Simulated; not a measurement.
Computed with DFT PBE, scalar-relativistic, plane waves, PAW, and for the lanthanide a 4f-in-core norm-conserving potential. All cells share a 660 eV cutoff and Γ-centred k meshes spaced at most about 0.3 Å⁻¹ (about 0.25 or finer for metals, 2π included). No spin polarisation.

Each guess is relaxed in cell and atoms at zero pressure, on a coarse mesh first where it starts far from rest and then on a converged one. The steps can't lower the symmetry of the start, but it can rise. Energies are static (0 K, no zero-point motion).

Two unrelaxed guesses for Pr2F3:

Guess 1.

```yaml
crystal:
  lattice:
    - [3.99758, 0.00000, 0.00000]
    - [-1.99879, 3.46201, 0.00000]
    - [0.00000, 0.00000, 6.25581]
  atoms:
    - { symbol: Pr, position: [0.66667, 0.33333, 0.75214] }
    - { symbol: Pr, position: [0.33333, 0.66667, 0.24786] }
    - { symbol: F, position: [0.66667, 0.33333, 0.35484] }
    - { symbol: F, position: [0.33333, 0.66667, 0.64516] }
    - { symbol: F, position: [0.00000, 0.00000, 0.00000] }
```

Guess 2.

```yaml
crystal:
  lattice:
    - [3.86318, 0.00000, 0.00000]
    - [0.00000, 3.86318, 0.00000]
    - [0.00000, 0.00000, 7.21533]
  atoms:
    - { symbol: Pr, position: [0.50000, 0.50000, 0.27627] }
    - { symbol: Pr, position: [0.50000, 0.50000, 0.72373] }
    - { symbol: F, position: [0.00000, 0.00000, 0.32550] }
    - { symbol: F, position: [0.00000, 0.00000, 0.67450] }
    - { symbol: F, position: [0.00000, 0.00000, 0.00000] }
```

Question: Where do they end, and which end is lower?

Answer: Guess 1 ends lower, by 195 meV/atom. Guess 1: P-3m1 at 17.3 Å³/atom → P-3m1 (La2O3 (A sesquioxide) type) at 17.5 Å³/atom; Guess 2: P4/mmm at 21.5 Å³/atom → P4/mmm at 17.9 Å³/atom. Counting F atoms around Pr (those within 1.25 times the shortest such distance or 1.15 times the sum of covalent radii, 1.27 where that leaves under three; a plus sign parts nearer from farther groups), the end of guess 1 has Pr 7 and the end of guess 2 has Pr 4+4. End of guess 1. Conventional cell: a = 3.819 Å, c = 6.927 Å. Pr has 7 F at 2.54–2.69 Å; around F on a site of symmetry 3m lie 4 Pr at 2.54–2.69 Å and 3 F at 2.63 Å; around F on a site of symmetry -3m lie 6 Pr at 2.66 Å. End of guess 2. Conventional cell: a = 3.391 Å, c = 7.783 Å. Around Pr lie 4 F at 2.52 Å and 4 F at 2.96 Å; F on a site of symmetry 4mm has 1 F at 2.52 Å, 4 Pr at 2.52 Å and 1 F at 2.74 Å; F on a site of symmetry 4/mmm has 2 F at 2.52 Å (long against the sum of covalent radii).

Ends held by symmetry can be saddle points. Neither end is the lowest form computed: that has space group P-4m2 (No. 115) and lies 105 meV/atom below the better end. In P-3m1, P4/mmm an odd number of valence electrons (the lanthanide is held trivalent, its 4f shell in the core) allows no gap without spin; another valence of the lanthanide, a larger cell or a magnetic state could open one. A magnetic state wasn't ruled out in cells without spin, among them P-3m1, P4/mmm. Some types were kept out of the candidates beforehand, so the set may lack a known form.

The lanthanide is trivalent by construction, without f bands, f moments or other valences.
